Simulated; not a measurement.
## Si: pressure and energy less free atoms as volume per atom varies

All results are calculated. Periodic Kohn-Sham DFT of a crystal at fixed atoms; pressure and stress are positive in compression; the energy is the free energy less that of spherical unpolarised free atoms; site moments are those in the method's own spheres, positive along +z.

Cell of the first row (space group P6_3/mmc, No. 194):
```
cell vectors (Å)
   2.6442     0.0000     0.0000
  -1.3221     2.2899     0.0000
   0.0000     0.0000     4.4954
atoms (fractions of the cell vectors)
Si  0.33333  0.66667  0.25000
Si  0.66667  0.33333  0.75000
```

Settings of every row: method all-electron LAPW; functional PBE; relativity scalar; k mesh 15x15x8; filling fermi-dirac; smearing width 0.05 eV; basis error target 1 meV/atom; nucleus gaussian.

Atom start moment: 0 on all atoms.

Limits: the cell comes from a prototype or a list of computed structures and needn't be the stable phase.

```csv
row,volume per atom (Å³),pressure (GPa),energy less free atoms (eV/atom)
1,13.61,4.998,-4.8989
2,13.968,2.308,-4.9069
3,14.326,0.028,-4.9095
4,14.684,?,?
5,15.042,-3.678,-4.9009
```

Question: what pressure and energy less free atoms should row 4 give?

Worked fit of pressure. Take u = (V_r/V)^(2/3) − 1 with V_r = 14.147 Å³ an atom, which is twice the finite (Eulerian) strain; such expansions in the strain, on which the Birch-Murnaghan equation of state is built, carry the rest volume and the bulk modulus. The shown rows have u = 0.02613, 0.00853, -0.00835, -0.04007. Least squares give pressure = 1.1274 + 136.827 × u + 423.34 × u² GPa; a straight line predicts inner rows, each left out in turn, worse (root mean square 0.29 against 0.035 GPa). The rows lie off it by 0.006, -0.017, 0.014, -0.002 (root mean square 0.011 GPa). The pressure vanishes at u = -0.0085, or V = 14.33 Å³ an atom, and there the bulk modulus at fixed shape and fractions is B = −V dP/dV = (2/3)(1 + u) dP/du = 85.7 GPa. Letting shape and atoms relax would as a rule lower it, by much in layered, chain or molecular crystals. The withheld row has u = -0.02453, so the fit gives 1.1274 + 136.827 × (-0.02453) + 423.34 × (-0.02453)² = -1.974 GPa.

The calculation gave -1.946 GPa. The fit lies 0.028 GPa (1.4 % of the value, 0.32 % of the column's range) below it; its largest miss of a shown row is 0.017 GPa.

Worked fit of energy less free atoms. Take u = (V_r/V)^(2/3) − 1 with V_r = 14.147 Å³ an atom, which is twice the finite (Eulerian) strain; such expansions in the strain, on which the Birch-Murnaghan equation of state is built, carry the rest volume and the bulk modulus. The shown rows have u = 0.02613, 0.00853, -0.00835, -0.04007. Least squares give energy less free atoms = −4.90884 + 0.152 × u + 8.737 × u² eV/atom; a straight line predicts inner rows, each left out in turn, worse (root mean square 0.006 against 8.1e-06 eV/atom). All shown rows lie on it to the printed digit. Its lowest point lies at u = -0.0087, or V = 14.33 Å³ an atom, and the curvature there gives the bulk modulus at fixed shape and fractions, B = (4/9)(1 + u)² E″(u)/V = 85.3 GPa. Letting shape and atoms relax would as a rule lower it, by much in layered, chain or molecular crystals. The withheld row has u = -0.02453, so the fit gives −4.90884 + 0.152 × (-0.02453) + 8.737 × (-0.02453)² = -4.9073 eV/atom.

The calculation gave -4.9073 eV/atom. The fit meets it to the printed digit.

Cost: 5 timed runs behind this (inputs of 2 atoms) needed 5.9 to 8.3 s of wall time each (median 6 s), on one thread of Arm Neoverse V2. Launch command: `dft run input.yaml --threads 1 --pin off --max-ram 2048MiB --backend cpu --events-out ev --progress --plain --runs-dir out`. The hosts were shared, so the times are rough. The program was a development build.
